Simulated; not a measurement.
Energy ranking of Ta3W2 structures

Level of theory: DFT PBE, scalar-relativistic, plane waves, PAW. All cells share a 420 eV cutoff and Γ-centred k meshes spaced at most about 0.3 Å⁻¹ (about 0.25 or finer for metals, 2π included). No spin polarisation.

The zero of energy is the elements' standard structures at the same level; no fitted shifts are applied.

These are static total energies at zero pressure. The comparison covers the computed candidates alone. These runs have no spin–orbit coupling, which can matter for Ta and W.

Invented guesses were relaxed alike, and ends that match in structure were merged. ΔE counts from the first row. Coordination counts all near atoms (those within 1.25 times the shortest distance at each site; a plus sign parts nearer from farther groups; a slash parts the counts of unlike sites). The ends were matched against large subsets of the Crystallography Open Database and the Materials Project, so a missing match doesn't prove that a structure is unreported.

```csv
#,reached from,type and space group,atoms,Å³/atom,coordination,ΔE (meV/atom),gap on mesh (eV),in databases,checks
1,Ta and W ordered on fcc sites,I4/mmm (No. 139),5,17.3,"Ta 8+6, W 8+6",0,0.00,no match,no imaginary mode at Γ (other wave vectors untested)
2,Ta and W ordered on fcc sites,I4/mmm (No. 139),5,17.3,"Ta 8+6, W 8+6",25,0.00,no match,no imaginary mode at Γ (other wave vectors untested)
3,Ta and W ordered on bcc sites,Fmmm (No. 69),5,17.3,"Ta 8+6, W 8+6",38,0.00,no match,-
4,Ta and W ordered on bcc sites,Fmmm (No. 69),5,17.3,"Ta 8+6, W 8+6",51,0.00,no match,no imaginary mode at Γ (other wave vectors untested)
5,Ta and W ordered on fcc sites,R-3m (No. 166),5,17.8,"Ta 12/6+6, W 6+6",403,0.00,no match,-
```

The lowest: Space group I4/mmm (No. 139), tetragonal, a = 3.256 Å, c = 16.310 Å. Ta on a site of symmetry 4mm has 4 W at 2.79 Å, 4 Ta at 2.89 Å, 5 Ta at 3.20–3.26 Å and 1 W at 3.32 Å; Ta on a site of symmetry 4/mmm is surrounded by 8 W at 2.82 Å and 6 Ta at 3.20–3.26 Å; around W lie 8 Ta at 2.79–2.82 Å, 5 W at 3.26 Å and 1 Ta at 3.32 Å. Its energy over the elements is −0.08 eV/atom. It lies below the elements, which doesn't yet make it stable against other compounds or structures. An observed structure of this formula, if there is one, may be missing.

Space group I4/mmm (No. 139). a = 3.256 Å, b = 3.256 Å, c = 16.310 Å, α = 90.00°, β = 90.00°, γ = 90.00°
```json
{"atom": "Ta", "site": "4e", "symmetry": "4mm", "x": "0.5000", "y": "0.5000", "z": "0.3037"}
{"atom": "Ta", "site": "2a", "symmetry": "4/mmm", "x": "0.0000", "y": "0.0000", "z": "0.0000"}
{"atom": "W", "site": "4e", "symmetry": "4mm", "x": "0.0000", "y": "0.0000", "z": "0.4001"}
```

The second: Space group I4/mmm (No. 139), tetragonal, a = 3.236 Å, c = 16.522 Å. Ta on a site of symmetry 4mm has 4 W at 2.82 Å, 4 Ta at 2.86 Å, 1 W at 3.19 Å, 4 Ta at 3.24 Å and 1 Ta at 3.43 Å; around Ta on a site of symmetry 4/mmm lie 8 Ta at 2.86 Å, 4 Ta at 3.24 Å and 2 W at 3.36 Å; around W lie 4 W at 2.76 Å, 4 Ta at 2.82 Å, 2 Ta at 3.19–3.36 Å and 4 W at 3.24 Å. Counting all near atoms, the first and the second both have Ta 8+6, W 8+6. Shaken at random and relaxed again, row 3 came back. Shaken at random and relaxed again, row 4 came back. Shaken at random and relaxed again, row 5 falls into row 3, 0.37 eV/atom lower, so it is a saddle point or a shallow minimum. Cells without such a test can be saddle points. Some structure types and database cells were kept out of the candidates from the start, so a known form may be missing.
